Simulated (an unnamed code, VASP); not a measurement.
## SrTe: VASP beside the unnamed code

```xyz
2
Lattice="4.0447 0.0000 0.0000 0.0000 4.0447 0.0000 0.0000 0.0000 4.0447" Properties=species:S:1:pos:R:3 pbc="T T T"
Sr    0.0000    0.0000    0.0000
Te    2.0224    2.0224    2.0224
```

Change from the starting cell: hydrostatic strain -0.8%.

Alike in both runs: task single point; functional r2SCAN; k mesh 6 × 6 × 6; no spin polarisation.

|  | VASP | unnamed code |
| --- | --- | --- |
| version | VASP 6.6.1 | unnamed code |
| potentials or method | VASP PAW PBE potentials, release 64 (Sr_sv, Te) | plane waves, PAW |
| plane-wave cutoff (eV) | 520 | 500 |
| occupations | gaussian, width 0.01 eV | fixed |
| valence electrons in the cell | 16 | 26 |

The unnamed code gave:

| Quantity | Value |
| --- | --- |
| gap on the k mesh at the Fermi level (eV) | 0.87 |
| pressure (GPa) | 1.0 |

Problem. Which values does VASP return?

Solution. gap on the k mesh at the Fermi level (eV): 0.85; pressure (GPa): 1.1.

The two sets of potentials don't hold the same shells in valence.

Caveats: the PAW data sets were made with another functional, which shifts forces and pressure a little (VASP); spin-orbit coupling is left out, which moves the levels of the heavy elements. A k mesh can miss the band edges.

Cost of the runs:

- unnamed code: 0.8 s of wall time on 4 threads (processor not recorded), started by `dft run input.yaml --threads 4 --pin off --max-ram 3686MiB --backend cpu --events-out ev --progress --plain --runs-dir out`.

Each run was timed once on a host shared with other jobs, which can slow it. A time includes anything else that the run computed. The unnamed code was a development build. These times show the scale of the cost.
